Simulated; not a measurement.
Computed with DFT PBE, scalar-relativistic, plane waves, PAW. All cells share a 420 eV cutoff and Γ-centred k meshes spaced at most about 0.3 Å⁻¹ (about 0.25 or finer for metals, 2π included). No spin polarisation in the final relaxations.

Each of these unrelaxed guesses is relaxed in cell and atoms within its symmetry. A guess keeps its type if space group and coordination stay and the shape of the cell changes little (axis ratios within about 15 %, angles within 6°); the volume may change.

1. HgH3

```
CELL_PARAMETERS angstrom
4.06743 0.00000 0.00000
0.00000 4.06743 0.00000
0.00000 0.00000 3.55076
ATOMIC_POSITIONS crystal
Hg 0.00000 0.00000 0.00000
H 0.50000 0.50000 0.00000
H 0.00000 0.50000 0.50000
H 0.50000 0.00000 0.50000
```

2. Ca3H2

```
CELL_PARAMETERS angstrom
4.74273 0.00000 0.00000
-2.37137 4.10733 0.00000
0.00000 0.00000 4.68407
ATOMIC_POSITIONS crystal
Ca 0.34258 0.00000 0.50000
Ca 0.00000 0.34258 0.50000
Ca 0.65742 0.65742 0.50000
H 0.33333 0.66667 0.00000
H 0.66667 0.33333 0.00000
```

3. ScAl4

```
CELL_PARAMETERS angstrom
-3.17456 3.17456 2.00776
3.17456 -3.17456 2.00776
3.17456 3.17456 -2.00776
ATOMIC_POSITIONS crystal
Sc 0.50000 0.50000 0.00000
Al 0.70000 0.90000 0.60000
Al 0.90000 0.30000 0.20000
Al 0.10000 0.70000 0.80000
Al 0.30000 0.10000 0.40000
```

4. Zn3S2O

```
CELL_PARAMETERS angstrom
-1.80774 1.80774 7.66961
1.80774 -1.80774 7.66961
1.80774 1.80774 -7.66961
ATOMIC_POSITIONS crystal
Zn 0.66667 0.66667 0.00000
Zn 0.33333 0.33333 0.00000
Zn 0.00000 0.00000 0.00000
S 0.41667 0.91667 0.50000
S 0.08333 0.58333 0.50000
O 0.75000 0.25000 0.50000
```

Problem. Which keep their type?

Solution. Guesses 1, 3 and 4 keep their type.

| guess | kept | start group | end group | V start (Å³/atom) | V end | b/a and c/a, end over start | nearest neighbours start | nearest neighbours end |
| --- | --- | --- | --- | --- | --- | --- | --- | --- |
| 1 | yes | P4/mmm | P4/mmm | 14.7 | 9.0 | 1.00, 1.05 | H 12, Hg 12 | H 12, Hg 12 |
| 2 | no | P-62m | P-62m | 18.2 | 21.8 | 1.00, 0.53 | Ca 10, H 9 | Ca 4, H 6 |
| 3 | yes | I4/m | I4/m | 16.2 | 17.7 | 1.00, 0.96 | Al 12, Sc 12 | Al 12, Sc 12 |
| 4 | yes | I-4m2 | I-4m2 | 16.7 | 17.2 | 1.00, 0.97 | O 4, S 4, Zn 4 | O 4, S 4, Zn 4 |

Neighbours count within 15 % of an atom's shortest distance; end groups are read at 0.02 Å (0.05 Å in metals).

Spin–orbit coupling, which can matter for Hg, is left out. A magnetic state wasn't ruled out in cells without spin, among them HgH3 P4/mmm. Cells relaxed within their symmetry can be saddle points.

Timing: 4 of the runs behind this (PBE cell relaxation; inputs of 4 to 6 atoms) took 30 s to 3.2 min of wall time each, on one thread of various Arm Neoverse and Intel Xeon processors. Launch command: `dft run input.yaml --threads 1 --pin off --max-ram 2560MiB --backend cpu --events-out ev --progress --plain --runs-dir out`. The hosts were shared, so the times are rough. The program was a development build.
